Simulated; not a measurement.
# What DFT gives for Tl₃PS₃

```xyz
7
Lattice="6.2594 0.0842 0.1456 -1.6306 5.9538 -0.0594 -1.6124 -2.2907 5.3331" Properties=species:S:1:pos:R:3 pbc="T T T"
Tl   -0.8582   -1.2832    3.2289
Tl    0.5891    3.4515    5.2347
Tl    5.1544    3.8396    0.2550
P     1.4657    1.7930    2.2765
S     2.0269    2.3978    0.5541
S    -1.0681    1.5926    2.1873
S     1.7119   -0.3977    2.6661
```

The numbers come from plane-wave PAW DFT: PBE, no spin polarisation, 420 eV, 3×4×4 (shifted by 0, 0.5, 0 steps) k points, fermi-dirac occupations (width 0.1 eV). Nothing was relaxed.

**Stress.** The pressure is 0.1 GPa (compression positive), so with the atoms held at these fractions the cell is close to zero pressure; the forces are large, so a full relaxation may end otherwise. The principal stresses -2.6, -1.0, 3.8 GPa differ, so its shape would change too.
**Band edges.** Within 0.7 eV of the edges, the states project mainly on S p (70 %) below the gap and on Tl p (58 %) and S p (19 %) above it.
**Charges.** Bader charges in e: Tl +0.51 to +0.57, P +0.94, S -1.05 to -0.75. In the mean P gives up most and S takes most.
**Electronic structure.** The gap on the k mesh is 0.91 eV; the mesh may miss the band edges, so the true gap of this level can be smaller.

Origin: a cell with some sites substituted, so it need not be a known compound. Caveats: an odd or shifted mesh can miss the band edges, so this level's true gap may be smaller; no spin-orbit coupling, which can shift this gap by tenths of an eV; atoms or cell far from equilibrium.

Cost: the run behind this (7 atoms in its input) took 64 s of wall time on 2 threads (processor not recorded). The program was a development build.
